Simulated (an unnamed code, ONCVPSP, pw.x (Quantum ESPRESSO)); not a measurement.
From atom to crystal: ONCV potential for neodymium (Nd)

neodymium, optimised norm-conserving Vanderbilt (ONCV), made with ONCVPSP 4.0.1.1 (patched build) (PBE, scalar-relativistic). Core [Kr] 4d10, reference 4f4 5s2 5p6 6s1 (charge +1). Waves: 5s+6s: rc 2.50 bohr, ncon 5, nbas 9, qcut 4 1/bohr, 2 projectors; 5p: rc 2.25 bohr, ncon 4, nbas 9, qcut 7.3 1/bohr, 3 projectors, debl 0.6 Ha; d scattering state at 0.31 Ha: rc 1.60 bohr, ncon 4, nbas 7, qcut 5 1/bohr, local; 4f: rc 1.60 bohr, ncon 4, nbas 9, qcut 12.9 1/bohr, 2 projectors, debl 0.6 Ha. Local part: the d channel. Core correction: Teter function, fcfact 4.25, rcfact 1.05.

In the p channel the program set the typed energies aside and used -1.031, 0.250, 0.850 Ha. In the d channel the program set the typed energies aside and used 0.050 Ha.

Crystal test: bcc Nd in pw.x 7.5, no spin, 13³ k-points, Fermi–Dirac smearing 0.01 Ry, cutoffs 155/620 Ry. The lattice is a test structure that the element need not adopt, and mesh and smearing are coarse. Spin polarisation and strong correlation are left out, which matters for this element.

pw.x input:

```
&control
  calculation='scf', prefix='x', pseudo_dir='./', outdir='./tmp', tstress=.true., disk_io='low'
/
&system
  ibrav=0, nat=1, ntyp=1, ecutwfc=155, ecutrho=620, nbnd=15,
  occupations='smearing', smearing='fd', degauss=0.01
/
&electrons
  conv_thr=1e-09, mixing_beta=0.4, electron_maxstep=70
/
ATOMIC_SPECIES
Nd 1.0 Nd.UPF
CELL_PARAMETERS angstrom
  -1.81264248 1.81264248 1.81264248
  1.81264248 -1.81264248 1.81264248
  1.81264248 1.81264248 -1.81264248
ATOMIC_POSITIONS crystal
Nd 0.0000 0.0000 0.0000
K_POINTS automatic
13 13 13 0 0 0
```

```bash
pw.x < Nd.scf.in > Nd.scf.out
```

Q: How does the run end?

A: It converges; the pressure is -0.20 GPa against -0.04 GPa from all-electron LAPW. This is a poor potential for the solid. The generator flags a localised state at positive energy (s at 37 eV). Atomic configuration tests: tests left out (the all-electron energies of this program are off by 10 to 40 meV for near-neutral 4f atoms). The log shows:

```
     kinetic-energy cutoff     =     155.0000  Ry
     charge density cutoff     =     620.0000  Ry
     scf convergence threshold =      1.0E-09
     Exchange-correlation= PBE
     number of k points=    84  Fermi-Dirac smearing, width (Ry)=  0.0100
     iteration #  1     ecut=   155.00 Ry     beta= 0.40
     total energy              =    -115.88781270 Ry
     estimated scf accuracy    <       8.00476764 Ry
     iteration #  2     ecut=   155.00 Ry     beta= 0.40
     total energy              =    -117.13141961 Ry
     estimated scf accuracy    <       6.51095829 Ry
     iteration #  3     ecut=   155.00 Ry     beta= 0.40
     total energy              =    -117.81970652 Ry
     estimated scf accuracy    <       0.99798575 Ry
     iteration #  4     ecut=   155.00 Ry     beta= 0.40
     total energy              =    -117.98738420 Ry
     estimated scf accuracy    <       0.57921506 Ry
     [... 15 iterations left out ...]
     iteration # 20     ecut=   155.00 Ry     beta= 0.40
     total energy              =    -118.00673788 Ry
     estimated scf accuracy    <       0.00000036 Ry
     iteration # 21     ecut=   155.00 Ry     beta= 0.40
     total energy              =    -118.00673797 Ry
     estimated scf accuracy    <       0.00000002 Ry
     iteration # 22     ecut=   155.00 Ry     beta= 0.40
     total energy              =    -118.00673797 Ry
     estimated scf accuracy    <          1.0E-09 Ry
     iteration # 23     ecut=   155.00 Ry     beta= 0.40
     the Fermi energy is    17.3958 ev
!    total energy              =    -118.00673798 Ry
     estimated scf accuracy    <          6.2E-11 Ry
     smearing contrib. (-TS)   =      -0.04358340 Ry
     The total energy is F=E-TS. E is the sum of the following terms:
     one-electron contribution =     -11.78236000 Ry
     hartree contribution      =      17.66067279 Ry
     xc contribution           =     -19.72367033 Ry
     ewald contribution        =    -104.11779705 Ry
     convergence has been achieved in  23 iterations
          total   stress  (Ry/bohr**3)                   (kbar)     P=       -2.03
```

Run time: one of the runs behind this, made with ONCVPSP, took 6.7 s of wall time on one thread of Arm Neoverse V1. Command: `oncvpsp.x < Nd.dat > Nd.out`. The host was shared with other jobs.
